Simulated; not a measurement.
**YCu (CsCl-type structure)**

Computed with an electronic-structure code (plane waves, PAW, 500 eV cutoff): r²SCAN, scalar-relativistic, no spin polarisation, 10×10×10 k-mesh, Gaussian smearing of 0.05 eV; PAW files: the program's generated set soft_2.

```
Y Cu
1.0
     3.46625    0.00000    0.00000
     0.00000    3.46625    0.00000
     0.00000    0.00000    3.46625
Y Cu
1 1
Direct
  0.00000 0.00000 0.00000
  0.50000 0.50000 0.50000
```

This is a trial structure made by placing the elements on a prototype's sites, so it needn't be the stable form.

The cell has space group Pm-3m (read at 0.01 Å). In it the stress is 0.00, 0.00, 0.00, 0.00, 0.00, 0.00 GPa and the largest force component 0.000 eV/Å. Each change below starts from this cell, without further relaxation. Stress is in GPa, positive in compression, in the order xx, yy, zz, yz, xz, xy; energies are counted from the cell above and are free energies with the smearing's entropy, which match forces and stress in a metal.

Task: What happens when atom 1 (Y) is moved by 0.08 Å along z?

Result: The energy changes by 8.9 meV per cell, and the force on it along the shift is -0.224 eV/Å (−F/u = 2.80 eV/Å²). Stress: 0.13, 0.13, 0.08, 0.00, 0.00, 0.00.
```
atom  Fx (eV/Å)     Fy      Fz
  Y1      0.000  0.000  -0.224
 Cu2      0.000  0.000   0.224
```
In a harmonic crystal the energy would rise by −½F·u = ½ × 2.80 × 0.08² eV = 9.0 meV, which matches.

Task: What stress follows from an engineering strain of -1 % in xx, atoms carried along?

Result: 1.47, 0.41, 0.41, 0.00, 0.00, 0.00 GPa; the energy changes by 1.9 meV per cell.
The change of the stress over the strain gives a clamped-atom stiffness of about 148 GPa for this component, a secant value that lies under the elastic constant in tension and over it in compression, by several per cent for each per cent of strain.
In a harmonic crystal the energy would rise by V(½Cε² − σ₀ε), with σ₀ the stress of the unstrained cell, = 1.9 meV, which matches.

Task: All atoms and the cell are disturbed at random:
```
CELL_PARAMETERS angstrom
3.45638 0.02429 0.02215
0.02429 3.49742 -0.00786
0.02215 -0.00786 3.44532
ATOMIC_POSITIONS crystal
Y 0.00016 0.00727 0.99567
Cu 0.49984 0.49273 0.50433
```
Give the energy change, the stress and the forces.

Result: 8.5 meV per cell; stress 0.37, -0.82, 0.69, 0.15, -0.51, -0.57 GPa.
| atom | Fx (eV/Å) | Fy | Fz |
| --- | --- | --- | --- |
| Y1 | 0.000 | -0.140 | 0.081 |
| Cu2 | 0.000 | 0.140 | -0.081 |

Timing: 4 timed runs behind this (r2SCAN single point; inputs of 2 atoms) took 9.6 to 49 s of wall time each, on 2 threads of Arm Neoverse V1. Launch command: `dft run input.yaml --threads 2 --pin off --max-ram 2662MiB --backend cpu --events-out ev --progress --plain --runs-dir out`. The hosts were shared, and the program was a development build.
